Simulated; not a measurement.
A crystal relaxed with r2SCAN has space group P6_3/mmc (No. 194) and a = 3.137 Å, c = 4.933 Å.

| atom | site | x | y | z |
| --- | --- | --- | --- | --- |
| Si | 2c | 0.3333 | 0.6667 | 0.2500 |
| Xx | 2d | 0.6667 | 0.3333 | 0.2500 |

r2SCAN gives an indirect gap of 0.11 eV, from Γ to M; the least direct gap is 1.87 eV at Γ. The HSE06 gap is indirect, 0.55 eV (Γ to M), below the direct gap of 2.43 eV at Γ. Meshes: r2SCAN 12×12×6, HSE06 6×6×4.

Problem. Which element is Xx?
A. Sn
B. Ge
C. C
D. Pb

Solution. C. Xx is C: SiC, h-MgO type (no longer in that coordination). Si has 3 C at 1.81 Å; C has 3 Si at 1.81 Å.

The cell comes from a prototype generator: it can be a known phase or a hypothetical one. Spin polarisation is off.

Gaps or overlaps of about a tenth of an eV are at the limit of these meshes: between the points read a gap can be smaller or closed.

The meshes of the hybrids are coarse, so their gaps aren't converged to the digits shown.

Time and hardware: 6 timed runs behind this (inputs of 4 atoms) took 6.5 s to 2.9 min of wall time each (median 45 s), on 2 threads (processor not recorded). The program was a development build.
